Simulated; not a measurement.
Level of theory: DFT PBE, scalar-relativistic, plane waves, PAW. Settings: cutoff 420 eV, Γ-centred meshes spaced at most about 0.3 Å⁻¹, and about 0.25 Å⁻¹ or finer for metals (2π included), Gaussian smearing. No spin polarisation.

All energies are static (0 K, no zero-point motion).

Compare these two cells of Hf₃NbO₂, each relaxed at this level.

A.

Space group P6/mmm (No. 191). a = 6.254 Å, b = 6.254 Å, c = 2.752 Å, α = 90.00°, β = 90.00°, γ = 120.00°
| atom | site | symmetry | x | y | z |
| --- | --- | --- | --- | --- | --- |
| Hf | 3f | mmm | 0.5000 | 0.0000 | 0.0000 |
| Nb | 1b | 6/mmm | 0.0000 | 0.0000 | 0.5000 |
| O | 2d | -6m2 | 0.3333 | 0.6667 | 0.5000 |

B.

Space group P4/mmm (No. 123). a = 2.855 Å, b = 2.855 Å, c = 10.838 Å, α = 90.00°, β = 90.00°, γ = 90.00°
```csv
atom,site,symmetry,x,y,z
Hf,1a,4/mmm,0.0000,0.0000,0.0000
Hf,2g,4mm,0.0000,0.0000,0.7184
Nb,1d,4/mmm,0.5000,0.5000,0.5000
O,2h,4mm,0.5000,0.5000,0.8835
```

Task: Which would you expect to be lower, and how large is the difference?

Result: A is lower, by 196 meV/atom. A has space group P6/mmm (No. 191), 15.5 Å³/atom and no gap on its mesh; B has space group P4/mmm (No. 123), 14.7 Å³/atom and no gap. Counting O atoms around Hf and Nb (those within 1.25 times the shortest such distance or 1.15 times the sum of covalent radii, 1.27 where that leaves under three; a plus sign parts nearer from farther groups; the shortest distance is added where it exceeds 1.18 times the sum of covalent radii; a slash parts the counts of unlike sites), A has Hf 4, Nb 6 from 3.6 Å and B has Hf 4/8, Nb 2+8 from 4.2 Å. The lower one is the more open, so pressure narrows the difference. Both come from invented guesses. The lowest form computed isn't among them: it has space group P-3m1 (No. 164), 17.3 Å³/atom and lies 228 meV/atom below the best shown.

These runs have no spin–orbit coupling, which can matter for Hf. In P6/mmm, P4/mmm an odd number of electrons in the primitive cell allows no gap without spin; a larger cell or a magnetic state could open one. A magnetic state wasn't ruled out in cells without spin, among them P6/mmm, P4/mmm. Cells relaxed within their symmetry can be saddle points. Some candidate types were left out of the draw beforehand, so a known form may be missing.
